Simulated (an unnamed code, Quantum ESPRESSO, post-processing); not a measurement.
# Gate doping of blue phosphorene, 2 layers, AB stacking, part 5 of 8

Wanted: induced charge and band edges of blue phosphorene, 2 layers, AB stacking beside a charged plate.

Quantum ESPRESSO 7.5; plane-wave DFT, LDA, GBRV ultrasoft pseudopotentials; geometry by the unnamed code with PAW datasets.

So far. Step 7 (SCF with pw.x: charge -0.0186 e against a gate): The run needed 14 iterations to bring the estimated error under 1e-07 Ry. Step 8 (Density by pp.x): The density integrates to 20.019 electrons, as the 20.02 of the input ask.

**11. Self-consistent run: charge -0.0559 e against a gate**

Contents of g2.in:

```
&control
  prefix = 'g2'
  outdir = './out'
  pseudo_dir = './pseudo'
  calculation = 'scf'
  tprnfor = .true.
  tefield = .true.
  dipfield = .true.
  gate = .true.
/
&system
  ibrav = 0
  nat = 4
  ntyp = 1
  ecutwfc = 40
  ecutrho = 200
  occupations = 'smearing'
  smearing = 'fd'
  degauss = 0.004
  edir = 3
  emaxpos = 0.196783
  eopreg = 0.01
  eamp = 0.0
  zgate = 0.208783
  block = .true.
  block_1 = 0.136789
  block_2 = 0.280778
  block_height = 2.0
  tot_charge = -0.0559
  nbnd = 16
/
&electrons
  conv_thr = 1e-07
  mixing_beta = 0.4
  electron_maxstep = 120
  mixing_mode = 'local-TF'
  startingpot = 'file'
/
ATOMIC_SPECIES
  P   30.9738  p_lda_v1.5.uspp.F.UPF
CELL_PARAMETERS angstrom
  3.25734641198317 0.00000000000000 -0.00000000000000
  -1.62867320599159 2.82094474170352 0.00000000000000
  -0.00000000000000 0.00000000000000 27.78000000000000
ATOMIC_POSITIONS crystal
  P   0.666666666667 0.333333333333 0.395300604850
  P   0.333333333333 0.666666666667 0.440039868693
  P   -0.000000000000 -0.000000000000 0.559960130806
  P   0.666666666667 0.333333333333 0.604699395651
K_POINTS automatic
  12 12 1 0 0 0
```

Launch:

```sh
cp -r out/g1.save out/g2.save
OMP_NUM_THREADS=1 mpirun -n 4 pw.x -nk 4 -in g2.in > g2.out
```

Log:

```text
[banner, memory and clock lines left out]
Program PWSCF v.7.5 starts
[...]
Message from routine setup:
[...]
number of electrons       =        20.06
     number of Kohn-Sham states=           16
     kinetic-energy cutoff     =      40.0000  Ry
     charge density cutoff     =     200.0000  Ry
[...]
number of k points=    19  Fermi-Dirac smearing, width (Ry)=  0.0040
[...]
Dense  grid:    82119 G-vectors     FFT dimensions: (  27,  27, 240)
[...]
The initial density is read from file :
[...]
negative rho (up, down):  3.522E-04 0.000E+00
[...]
Starting wfcs are   16 randomized atomic wfcs
[...]
negative rho (up, down):  1.874E-03 0.000E+00
[...]
estimated scf accuracy    <       0.23391985 Ry
[...]
negative rho (up, down):  7.142E-03 0.000E+00
[...]
estimated scf accuracy    <       0.10231600 Ry
[...]
negative rho (up, down):  6.674E-03 0.000E+00
[...]
estimated scf accuracy    <       0.01715061 Ry
[...]
negative rho (up, down):  1.006E-02 0.000E+00
[...]
estimated scf accuracy    <       0.01975498 Ry
[...]
negative rho (up, down):  9.781E-03 0.000E+00
[...]
estimated scf accuracy    <       0.00292151 Ry
[...]
negative rho (up, down):  6.618E-03 0.000E+00
[...]
estimated scf accuracy    <       0.00146501 Ry
[...]
negative rho (up, down):  5.799E-03 0.000E+00
[...]
estimated scf accuracy    <       0.00059602 Ry
[...]
negative rho (up, down):  3.415E-03 0.000E+00
[...]
estimated scf accuracy    <       0.00031329 Ry
[...]
negative rho (up, down):  2.549E-03 0.000E+00
[...]
estimated scf accuracy    <       0.00015163 Ry
[...]
negative rho (up, down):  1.897E-03 0.000E+00
[...]
estimated scf accuracy    <       0.00010617 Ry
[...]
negative rho (up, down):  1.297E-03 0.000E+00
[...]
estimated scf accuracy    <       0.00004626 Ry
[...]
negative rho (up, down):  8.036E-04 0.000E+00
[...]
estimated scf accuracy    <       0.00001285 Ry
[...]
negative rho (up, down):  6.516E-04 0.000E+00
[...]
estimated scf accuracy    <       0.00000381 Ry
[...]
negative rho (up, down):  3.886E-04 0.000E+00
[...]
estimated scf accuracy    <       0.00000082 Ry
[...]
negative rho (up, down):  3.614E-04 0.000E+00
[...]
Total length         51.9716 bohr
[...]
estimated scf accuracy    <       0.00000021 Ry
[...]
negative rho (up, down):  3.482E-04 0.000E+00
[...]
Computed dipole along edir(3) :
[...]
Dipole               -0.4449 Ry au,         -1.1307 Debye
        Dipole field         -0.0032 Ry au,
        Potential amp.        0.3373 Ry
        Total length         51.9716 bohr
[...]
the Fermi energy is    -0.7731 ev
!    total energy              =     -65.96460056 Ry
     estimated scf accuracy    <       0.00000004 Ry
     smearing contrib. (-TS)   =      -0.00044441 Ry
     internal energy E=F+TS    =     -65.96415615 Ry
[...]
one-electron contribution =    -647.47382507 Ry
     hartree contribution      =     328.08133775 Ry
     xc contribution           =     -23.59952046 Ry
     ewald contribution        =     281.49168479 Ry
     electric field correction =       0.00144370 Ry
     gate field correction     =      -4.46527686 Ry
     convergence has been achieved in  16 iterations
     negative rho (up, down):  3.482E-04 0.000E+00
[...]
Total force =     0.020276     Total SCF correction =     0.000171
[...]
```

Numbers from this step:

- Fermi energy: -0.7731 eV

**12. Density by pp.x**

Contents of g2.rho.in:

```
&inputpp
  prefix = 'g2'
  outdir = './out'
  filplot = 'g2.rho.dat'
  plot_num = 0
/
```

Launch:

```sh
OMP_NUM_THREADS=1 mpirun -n 4 pp.x -in g2.rho.in > g2.rho.out
```

This step gave:

- electrons by integration: 20.06 e

**13. Electrostatic potential**

plot_num = 11 writes the bare and Hartree potential. It leaves out exchange and correlation, which fade slowly, so it flattens close to the surface.

Contents of g2.pot.in:

```
&inputpp
  prefix = 'g2'
  outdir = './out'
  filplot = 'g2.pot.dat'
  plot_num = 11
/
```

Launch:

```sh
OMP_NUM_THREADS=1 mpirun -n 4 pp.x -in g2.pot.in > g2.pot.out
```

**14. Bands along a path: charge -0.0559 e against a gate**

Contents of g2.bands.in:

```
&control
  prefix = 'g2.bands'
  outdir = './out'
  pseudo_dir = './pseudo'
  calculation = 'bands'
  tefield = .true.
  dipfield = .true.
  gate = .true.
/
&system
  ibrav = 0
  nat = 4
  ntyp = 1
  ecutwfc = 40
  ecutrho = 200
  occupations = 'smearing'
  smearing = 'fd'
  degauss = 0.004
  edir = 3
  emaxpos = 0.196783
  eopreg = 0.01
  eamp = 0.0
  zgate = 0.208783
  block = .true.
  block_1 = 0.136789
  block_2 = 0.280778
  block_height = 2.0
  tot_charge = -0.0559
  nbnd = 16
/
&electrons
  conv_thr = 1e-07
  mixing_beta = 0.4
  electron_maxstep = 120
  mixing_mode = 'local-TF'
/
ATOMIC_SPECIES
  P   30.9738  p_lda_v1.5.uspp.F.UPF
CELL_PARAMETERS angstrom
  3.25734641198317 0.00000000000000 -0.00000000000000
  -1.62867320599159 2.82094474170352 0.00000000000000
  -0.00000000000000 0.00000000000000 27.78000000000000
ATOMIC_POSITIONS crystal
  P   0.666666666667 0.333333333333 0.395300604850
  P   0.333333333333 0.666666666667 0.440039868693
  P   -0.000000000000 -0.000000000000 0.559960130806
  P   0.666666666667 0.333333333333 0.604699395651
K_POINTS crystal_b
4
  0.0000000000 0.0000000000 0.0000000000 14
  0.5000000000 0.0000000000 0.0000000000 14
  0.3333333333 0.3333333333 0.0000000000 14
  0.0000000000 0.0000000000 0.0000000000 1
```

Launch:

```sh
cp -r out/g2.save out/g2.bands.save
cp out/g2.xml out/g2.bands.xml
OMP_NUM_THREADS=1 mpirun -n 4 pw.x -nk 4 -in g2.bands.in > g2.bands.out
```

Log:

```text
[banner, memory and clock lines left out]
Program PWSCF v.7.5 starts
[citation notice left out]

[...]
Message from routine setup:
[...]
bravais-lattice index     =            0
     lattice parameter (alat)  =       6.1555  a.u.
     unit-cell volume          =    1722.6116 (a.u.)^3
     number of atoms/cell      =            4
     number of atomic types    =            1
     number of electrons       =        20.06
     number of Kohn-Sham states=           16
     kinetic-energy cutoff     =      40.0000  Ry
     charge density cutoff     =     200.0000  Ry
     Exchange-correlation=  SLA  PZ   NOGX NOGC
                           (   1   1   0   0   0   0   0)

[...]
PseudoPot. # 1 for P  read from file:
     ./pseudo/p_lda_v1.5.uspp.F.UPF
     Pseudo is Ultrasoft + core correction, Zval =  5.0
     Generated by new atomic code, or converted to UPF format
     Using radial grid of  903 points,  6 beta functions with:
                l(1) =   0
                l(2) =   0
                l(3) =   1
                l(4) =   1
                l(5) =   2
                l(6) =   2
     Q(r) pseudized with  8 coefficients,  rinner =    1.300   1.300   1.300
                                                       1.300   1.300

     atomic species   valence    mass     pseudopotential
     P                 5.00    30.97380     P ( 1.00)

      6 Sym. Ops. (no inversion) found ( 6 have fractional translation)

                                    s                        frac. trans.

      isym =  1     identity

 cryst.   s( 1) = (     1          0          0      )
                  (     0          1          0      )
                  (     0          0          1      )

 cart.    s( 1) = (  1.0000000 -0.0000000  0.0000000 )
                  (  0.0000000  1.0000000  0.0000000 )
                  (  0.0000000  0.0000000  1.0000000 )

      isym =  2     120 deg rotation - cryst. axis [0,0,1]

 cryst.   s( 2) = (     0          1          0      )
                  (    -1         -1          0      )
                  (     0          0          1      )

 cart.    s( 2) = ( -0.5000000 -0.8660254  0.0000000 )
                  (  0.8660254 -0.5000000  0.0000000 )
                  (  0.0000000  0.0000000  1.0000000 )

      isym =  3     120 deg rotation - cryst. axis [0,0,-1]

 cryst.   s( 3) = (    -1         -1          0      )
                  (     1          0          0      )
                  (     0          0          1      )

 cart.    s( 3) = ( -0.5000000  0.8660254  0.0000000 )
                  ( -0.8660254 -0.5000000  0.0000000 )
                  (  0.0000000  0.0000000  1.0000000 )

      isym =  4     inv. 180 deg rotation - cart. axis [1,0,0]

 cryst.   s( 4) = (    -1          0          0      )
                  (     1          1          0      )
                  (     0          0          1      )

 cart.    s( 4) = ( -1.0000000 -0.0000000  0.0000000 )
                  (  0.0000000  1.0000000  0.0000000 )
                  (  0.0000000  0.0000000  1.0000000 )

      isym =  5     inv. 180 deg rotation - cryst. axis [0,1,0]

 cryst.   s( 5) = (     1          1          0      )
                  (     0         -1          0      )
                  (     0          0          1      )

 cart.    s( 5) = (  0.5000000  0.8660254  0.0000000 )
                  (  0.8660254 -0.5000000  0.0000000 )
                  (  0.0000000  0.0000000  1.0000000 )

      isym =  6     inv. 180 deg rotation - cryst. axis [1,1,0]

 cryst.   s( 6) = (     0         -1          0      )
                  (    -1          0          0      )
                  (     0          0          1      )

 cart.    s( 6) = (  0.5000000 -0.8660254  0.0000000 )
                  ( -0.8660254 -0.5000000  0.0000000 )
                  (  0.0000000  0.0000000  1.0000000 )

[...]
number of k points=    43  Fermi-Dirac smearing, width (Ry)=  0.0040
[...]
Dense  grid:    82119 G-vectors     FFT dimensions: (  27,  27, 240)

     Smooth grid:    59071 G-vectors     FFT dimensions: (  27,  27, 216)

     Adding charged plate to compensate the charge of the system - add_gatefield
     see PRB 89, 245406 (2014), works only for 2D systems perpendicular to z
                                i.e. 3rd lattice vector is (0,0,c)

        prefactor of the potential in [Ha a.u.]:    -0.010704
               position of the gate within cell:     0.20878
         ion-gate + gate-gate contribution to the total energy:    -4.465277
                         gate-gate contribution:     0.005235

        Adding potential to prevent charge spilling into region of the gate
        Potential is linearly increased and decreased within the first/last eopreg of block_size
        block_size =  0.14399 in units of unit cell length
        block_height =  2.00000 in Ry

     The potential is recalculated from file :
     ./out/g2.bands.save/charge-density

     negative rho (up, down):  3.482E-04 0.000E+00

     Adding external electric field

     Computed dipole along edir(3) :
        Elec. dipole         -1.5528 Ry au,         -3.9468 Debye
        Ion. dipole          -1.5561 Ry au,         -3.9551 Debye
        Dipole               -0.4449 Ry au,         -1.1307 Debye
        Dipole field         -0.0032 Ry au,

        Potential amp.        0.3373 Ry
        Total length         51.9716 bohr

     Starting wfcs are   16 randomized atomic wfcs

     Band Structure Calculation
     Davidson diagonalization with overlap

     Computing kpt #:     1  of    11 on this pool

     Computing kpt #:     2  of    11 on this pool

     Computing kpt #:     3  of    11 on this pool

     Computing kpt #:     4  of    11 on this pool

     Computing kpt #:     5  of    11 on this pool

     Computing kpt #:     6  of    11 on this pool

     Computing kpt #:     7  of    11 on this pool

     Computing kpt #:     8  of    11 on this pool

     Computing kpt #:     9  of    11 on this pool

     Computing kpt #:    10  of    11 on this pool

     Computing kpt #:    11  of    11 on this pool

     ethr =  4.99E-10,  avg # of iterations = 66.5

     End of band structure calculation

          k = 0.0000 0.0000 0.0000 (  7389 PWs)   bands (ev):

   -16.6806 -16.4585  -9.2790  -8.5366  -3.6274  -2.5240  -2.5240  -2.3153
    -2.3153  -2.0285   1.3753   1.4571   1.4571   1.6071   1.6929   1.6929

          k = 0.0357 0.0206 0.0000 (  7391 PWs)   bands (ev):

   -16.6597 -16.4376  -9.2628  -8.5222  -3.6132  -2.7245  -2.5753  -2.5144
    -2.3663  -2.0133   1.3798   1.5215   1.5795   1.6181   1.7581   1.8140

[...]
```

Numbers from this step:

| Property | Result |
| --- | --- |
| valence top, on the run's zero | -1.830 eV |
| conduction bottom, on the run's zero | -0.7946 eV |
| gap by band count | 1.035 eV |

Band numbers count within the set of bands kept for display. The electronic bands at the labelled points (eV, zero at the Fermi level; # counts the bands kept):

```
  point     #4     #5     #6     #7    #8    #9   #10   #11
      Γ  -1.75  -1.54  -1.54  -1.26  2.15  2.23  2.23  2.38
halfway  -3.12  -2.91  -2.25  -1.15  0.52  0.77  3.06  3.57
      M  -3.95  -3.74  -3.39  -2.68  0.19  0.49  1.16  2.38
halfway  -4.32  -4.09  -3.23  -2.66  0.81  1.68  2.40  2.61
      K  -3.56  -3.52  -3.32  -3.20  0.30  0.54  3.08  3.62
halfway  -4.45  -4.24  -2.13  -1.17  1.59  2.15  2.50  2.76
      Γ  -1.75  -1.54  -1.54  -1.26  2.15  2.23  2.23  2.38
```

An edge by band count lies at the Fermi level or within reach of the smearing, so that band is partly filled.

Along this path the valence top lies between K and Γ and the conduction bottom between Γ and M.

**15. Induced charge**

The planar mean oscillates, so the rows of the table below give means over windows of 1.62 Å about each position, cut where the curve ends. Its maxima inside the range that stand out by 2 % of the span (Å: e/Å³): 9.8: 0.00386, 11.5: 0.00121, 14.5: 5.4e-4, 16.0: 3.4e-4. Its minima: 10.8: 5.9e-4, 13.0: -8.1e-4, 15.3: 5.4e-5.

Table of planar mean by z; means over each step:

z (Å), planar mean (e/Å³) and a bar from the least value:
```
     4.05    0.00000 #
     5.67    0.00000 #
     7.29   -0.00002 #
     8.91    0.00168 ##########################
    10.53    0.00196 ##############################
    12.15   -0.00001 #
    13.77   -0.00010 
    15.39    0.00025 #####
    17.01    0.00000 #
    18.63    0.00000 #
    20.25    0.00000 #
    21.87    0.00000 #
```

The running integral, electrons below z by z:

```
z (Å)  running integral, electrons below z (e/Å²)
    5                                     -6.1e-8
    6                                     -8.5e-7
    7                                     -1.2e-5
    8                                     -3.9e-5
    9                                      7.8e-4
   10                                     0.00397
   11                                     0.00555
   12                                     0.00632
   13                                     0.00577
   14                                     0.00545
   15                                     0.00586
   16                                     0.00605
   17                                     0.00612
   18                                     0.00609
   19                                     0.00609
   20                                     0.00608
   21                                     0.00608
   22                                     0.00608
   23                                     0.00608
   24                                     0.00608
   25                                     0.00608
   26                                     0.00608
   27                                     0.00608
```

**16. Ground state: charge -0.1118 e against a gate**

g3.in is the input of step 11 with these lines changed:

```diff
@@ -1,3 +1,3 @@
 &control
-  prefix = 'g2'
+  prefix = 'g3'
   outdir = './out'
@@ -28,3 +28,3 @@
   block_height = 2.0
-  tot_charge = -0.0559
+  tot_charge = -0.1118
   nbnd = 16
```

Launch:

```sh
cp -r out/g2.save out/g3.save
OMP_NUM_THREADS=1 mpirun -n 4 pw.x -nk 4 -in g3.in > g3.out
```

Log:

```text
[banner, memory and clock lines left out]
Program PWSCF v.7.5 starts
[...]
Message from routine setup:
[...]
number of electrons       =        20.11
     number of Kohn-Sham states=           16
     kinetic-energy cutoff     =      40.0000  Ry
     charge density cutoff     =     200.0000  Ry
[...]
number of k points=    19  Fermi-Dirac smearing, width (Ry)=  0.0040
[...]
Dense  grid:    82119 G-vectors     FFT dimensions: (  27,  27, 240)
[...]
The initial density is read from file :
[...]
negative rho (up, down):  3.492E-04 0.000E+00
[...]
Starting wfcs are   16 randomized atomic wfcs
[...]
negative rho (up, down):  5.183E-03 0.000E+00
[...]
estimated scf accuracy    <       2.19297610 Ry
[...]
negative rho (up, down):  1.027E-02 0.000E+00
[...]
estimated scf accuracy    <       0.27692494 Ry
[...]
negative rho (up, down):  1.437E-02 0.000E+00
[...]
estimated scf accuracy    <       0.07010906 Ry
[...]
negative rho (up, down):  1.558E-02 0.000E+00
[...]
estimated scf accuracy    <       0.02110316 Ry
[...]
negative rho (up, down):  1.360E-02 0.000E+00
[...]
estimated scf accuracy    <       0.00402777 Ry
[...]
negative rho (up, down):  9.633E-03 0.000E+00
[...]
estimated scf accuracy    <       0.00184230 Ry
[...]
negative rho (up, down):  8.849E-03 0.000E+00
[...]
estimated scf accuracy    <       0.00056631 Ry
[...]
negative rho (up, down):  5.335E-03 0.000E+00
[...]
estimated scf accuracy    <       0.00041605 Ry
[...]
negative rho (up, down):  4.439E-03 0.000E+00
[...]
estimated scf accuracy    <       0.00034216 Ry
[...]
negative rho (up, down):  3.017E-03 0.000E+00
[...]
estimated scf accuracy    <       0.00029124 Ry
[...]
negative rho (up, down):  1.966E-03 0.000E+00
[...]
estimated scf accuracy    <       0.00035931 Ry
[...]
negative rho (up, down):  9.881E-04 0.000E+00
[...]
estimated scf accuracy    <       0.00004864 Ry
[...]
negative rho (up, down):  4.736E-04 0.000E+00
[...]
estimated scf accuracy    <       0.00000733 Ry
[...]
negative rho (up, down):  3.425E-04 0.000E+00
[...]
estimated scf accuracy    <       0.00000228 Ry
[...]
negative rho (up, down):  3.375E-04 0.000E+00
[...]
estimated scf accuracy    <       0.00000016 Ry
[...]
negative rho (up, down):  3.368E-04 0.000E+00
[...]
Total length         51.9716 bohr
[...]
estimated scf accuracy    <       0.00000011 Ry
[...]
negative rho (up, down):  3.436E-04 0.000E+00
[...]
Computed dipole along edir(3) :
[...]
Dipole               -0.8526 Ry au,         -2.1672 Debye
        Dipole field         -0.0062 Ry au,
        Potential amp.        0.6465 Ry
        Total length         51.9716 bohr
[...]
the Fermi energy is    -0.4460 ev
!    total energy              =     -69.68726339 Ry
     estimated scf accuracy    <       0.00000001 Ry
     smearing contrib. (-TS)   =      -0.00050098 Ry
     internal energy E=F+TS    =     -69.68676241 Ry
[...]
one-electron contribution =    -647.73532903 Ry
     hartree contribution      =     329.08524805 Ry
     xc contribution           =     -23.62405620 Ry
     ewald contribution        =     281.49168479 Ry
     electric field correction =       0.00530319 Ry
     gate field correction     =      -8.90961321 Ry
     convergence has been achieved in  17 iterations
     negative rho (up, down):  3.436E-04 0.000E+00
[...]
Total force =     0.024691     Total SCF correction =     0.000234
[...]
```

Numbers from this step:

- Fermi energy: -0.446 eV

**17. Valence density**

Contents of g3.rho.in:

```
&inputpp
  prefix = 'g3'
  outdir = './out'
  filplot = 'g3.rho.dat'
  plot_num = 0
/
```

Launch:

```sh
OMP_NUM_THREADS=1 mpirun -n 4 pp.x -in g3.rho.in > g3.rho.out
```

This step gave:

```
electrons by integration : 20.11 e
```

[end of part 5 of 8]

[Logs are printed without paths, hosts, clocks, repeated set-up lines and the standing remarks that a program may print on its own settings, such as how far it seeks lower states.]

[Hosts, paths, dates, database ids (printed as entryN), source tags and the programs' standing remarks are cut or masked in the printed files.]

[Maps of the electrostatic potential energy from the unnamed code leave out the sawtooth potential of an applied field or a dipole correction, so their vacuum need not be flat; planar profiles and work functions include it.]
